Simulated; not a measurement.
# Relaxing NbH2

Method: DFT PBE, scalar-relativistic, plane waves, PAW. Cutoff 420 eV, Γ-centred k mesh, Gaussian smearing, no spin polarisation in the final step.

NbH2 was placed on the 3R molybdenite structure type (R3m, No. 160), with Nb in place of Mo, H in place of S, at a guessed volume.

```
CELL_PARAMETERS angstrom
1.19651 0.69080 4.63270
-1.19651 0.69080 4.63270
0.00000 -1.38161 4.63270
ATOMIC_POSITIONS crystal
Nb 0.00000 0.00000 0.00000
H 0.74840 0.74840 0.74840
H 0.58490 0.58490 0.58490
```

Cell and atoms relax at zero pressure; the relaxation can't lower the symmetry of the start. After a coarse first stage the cell is made exact in the group found at 0.06 Å.

Energies over the elements count from the elements' standard structures at the same level (H₂ as a molecule), with no empirical corrections.

(1) What does it relax into?

(2) What are its volume, energy, density and gap?

## Answers

(1) It keeps R3m (No. 160). The result has the 3R molybdenite structure. Conventional cell: a = 2.864 Å, c = 16.023 Å. Nb is coordinated by 6 H at 2.04 Å; around H on Wyckoff site a (1 atom of the primitive cell) lie 3 Nb at 2.04 Å and 1 H at 2.40 Å; around H on Wyckoff site a (1 atom of the primitive cell) lie 3 Nb at 2.04 Å and 1 H at 2.40 Å.

```
Nb H
1.0
     1.43205    0.82680    5.34098
    -1.43205    0.82680    5.34098
     0.00000   -1.65359    5.34098
Nb H
1 2
Direct
  0.99997 0.99997 0.99997
  0.74149 0.74149 0.74149
  0.59184 0.59184 0.59184
```

(2) The volume per atom is 12.6 Å³. The density is 4.2 g/cm³, the energy over the elements is 0.19 eV/atom and the gap on the 18×18×18 mesh is 0 eV (a metal).

The final run used a 18×18×18 mesh on its 3-atom cell and 0.10 eV smearing. For metals, differences of a few meV/atom aren't resolved. Weakly bound directions are ill-defined at this level, which has no dispersion term. Symmetry constrained the relaxation, so the result can be a saddle point.

Cost: 3 runs of about 6.3 core-minutes in all, on AMD EPYC 7R43 (Zen 3) (shared hosts).